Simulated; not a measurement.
input.yaml

```yaml
crystal:
  lattice:
    - [3.5905929228, 0.0, 0.0]
    - [-1.7952964614, 3.1095446858, 0.0]
    - [0.0, 0.0, 11.4985819811]
  atoms:
    - { symbol: Lu, position: [1.0, 0.0, 1.0] }
    - { symbol: Lu, position: [1.0, 1.0, 0.5] }
    - { symbol: Lu, position: [0.3333333333, 0.6666666667, 0.25] }
    - { symbol: Lu, position: [0.6666666667, 0.3333333333, 0.75] }
hamiltonian:
  xc: blyp
  pseudopotentials:
    kind: paw
    paw:
      Lu: "pseudopotentials/Lu.paw"
basis:
  ecutwfc: 420
  fft_grid_basis: typed
kpoints:
  mp_grid: { grid: [12, 12, 4], shift: [0, 0, 0] }
magnetization:
  spin_polarized: false
scf:
  occupations: { method: fermi_dirac, width: 0.1 }
  lower_state_search: "off"
output:
  stress: true
```

and its output:

```
Engine: dft, x86_64-unknown-linux-gnu
Pseudopotentials: kind: paw
Pseudopotential: Lu, paw, valence charge 25, recommended cutoff 420 eV (normal) 
Functional definition: BLYP
  parameter beta = 0.0042
  parameter a = 0.04918
  parameter b = 0.132
  parameter c = 0.2533
  parameter d = 0.349
  exchange = b88_x(beta = beta)
  correlation = lyp_c(a = a, b = b, c = c, d = d)
Crystal: 4 atoms, lattice volume = 128.383 Å³
Basis set: ecut = 420 eV, 2469 PW (Γ), exchange–correlation on 48×48×160 points (8 copies of the dense FFT grid, shifted against one another)
Bands: 60, of which v1, the nominal top of the filled ones, is band 50 counted from 1 (49 counted from 0)
Symmetry: 24 space group operations
Space group: P63/mmc (ITA 194), of the structure as read, at distance tolerance 5.0e-5 Å
k-points: 57 of 576
Non-local potential: Lu, projectors of the file, l = 0: 3, l = 1: 2, l = 2: 2, l = 3: 3
PAW form: soft (Blöchl's): semilocal exchange-correlation on the pseudo side does not see the compensation charge
PAW frozen core: Lu, regenerated for the run's functional, and the local potential with it (the file was generated under x = pbe(κ = 0.804, μ = 0.2195149727645171), c = pbe(β = 0.06672455060314922))
PAW one-centre angular grid: Lu, 590 points (default); XC on 64 Gauss nodes
Initial density: superposition of atomic densities (neutral atoms: chi_scale 0, normalization atom), corrected by the library's trained network
Initial wavefunctions: pseudopotential atomic-orbital guess
Functional: x = b88, c = lyp
SCF iter   1: F=—  HF=-59023.558875 eV  |F-HF|=—  |Δ(HF+E_count)|=         —  Δρ=5.49e-3  dr2=3.40e-2  ethr=1.77e-3  ⟨swp⟩=7.1  Hψ=13302  notcnv=0
SCF iter   2: F=—  HF=-59023.536392 eV  |F-HF|=—  |Δ(HF+E_count)|=   2.25e-2  Δρ=3.47e-3  dr2=1.72e-2  ethr=3.40e-5  ⟨swp⟩=2.8  Hψ=7305  notcnv=0
SCF iter   3: F=—  HF=-59023.546285 eV  |F-HF|=—  |Δ(HF+E_count)|=   9.89e-3  Δρ=2.83e-3  dr2=1.07e-2  ethr=1.72e-5  ⟨swp⟩=3.0  Hψ=7943  notcnv=0  recentre
SCF iter   4: F=—  HF=-59023.535168 eV  |F-HF|=—  |Δ(HF+E_count)|=   1.11e-2  Δρ=1.28e-3  dr2=3.19e-3  ethr=1.07e-5  ⟨swp⟩=3.2  Hψ=9252  notcnv=0
SCF iter   5: F=—  HF=-59023.533919 eV  |F-HF|=—  |Δ(HF+E_count)|=   1.25e-3  Δρ=2.65e-4  dr2=1.26e-4  ethr=3.19e-6  ⟨swp⟩=3.1  Hψ=8810  notcnv=0
SCF iter   6: F=—  HF=-59023.533971 eV  |F-HF|=—  |Δ(HF+E_count)|=   5.12e-5  Δρ=2.24e-4  dr2=5.98e-5  ethr=1.26e-7  ⟨swp⟩=3.0  Hψ=8434  notcnv=0
SCF iter   7: F=—  HF=-59023.533938 eV  |F-HF|=—  |Δ(HF+E_count)|=   3.28e-5  Δρ=6.41e-5  dr2=4.98e-6  ethr=5.98e-8  ⟨swp⟩=3.1  Hψ=8189  notcnv=0
SCF iter   8: F=—  HF=-59023.533939 eV  |F-HF|=—  |Δ(HF+E_count)|=   1.01e-6  Δρ=2.01e-5  dr2=3.69e-7  ethr=4.98e-9  ⟨swp⟩=3.0  Hψ=9047  notcnv=0
SCF iter   9: F=—  HF=-59023.533939 eV  |F-HF|=—  |Δ(HF+E_count)|=   2.91e-7  Δρ=6.01e-6  dr2=4.67e-8  ethr=1.00e-10  ⟨swp⟩=8.1  Hψ=22095  notcnv=0
SCF iter  10: F=-59023.533939 eV  HF=-59023.533939 eV  |F-HF|=1.31e-8  |Δ(HF+E_count)|=   3.15e-7  Δρ=1.62e-6  dr2=3.53e-9  ethr=4.67e-11  ⟨swp⟩=7.6  Hψ=19407  notcnv=0
SCF 1 converged in 10 iterations: F = -59023.533939 eV  dr2 = 3.53e-9
SCF converged after 10 iterations
Free energy (F): -59023.533939 eV
Harris-Foulkes:  -59023.533939 eV  (|F-HF|=1.31e-8)
Internal energy: -59023.298507 eV  (E = F + TS)
E sigma→0 (E₀):  -59023.416223 eV
Entropy (-TS):   -0.235432 eV (-58.858 meV/atom)
Fermi energy:    12.778469 eV
--- Per-component energies (eV) ---
  E_band       = -139.124389
  E_kinetic    = 1663.490537
  E_local      = -27809.421379  (includes V_loc(G=0)·N_el)
  E_nonlocal   = 2291.566548
  E_hartree    = 11649.773547
  E_xc         = -856.171318
  E_vxc        = -1010.178181  (∫ρ·V_xc dr)
  E_paw        = -29605.096931  (= ΣΔE_a)
  E_vpaw       = 1425.867849  (= ΣTr[D̂ρ^β])
  E_aug_tail   = 0.000122  (compensation charges beyond the density's cutoff)
  E_ewald      = -16357.579662
  E_core_change = 0.140031  (= ΣΔE_core)
  E_smearing   = -0.235432  (= −TS)
  E_closure    = -0.000000  (closes the sum)
  Σ components = -59023.533939   (vs F -59023.533939, Δ=0.00e0)
--- Stress (GPa, compression-positive) ---
       -2.783827      -0.000000       0.000000
        0.000000      -2.783827      -0.000000
        0.000000      -0.000000      -2.875765
  P = ⅓ Tr σ = -2.8145 GPa (-28.145 kbar)
```

Run time: the BLYP equation of state behind this (4 atoms in its input) took 24 s of wall time on 2 threads (processor not recorded). The program was a development build.
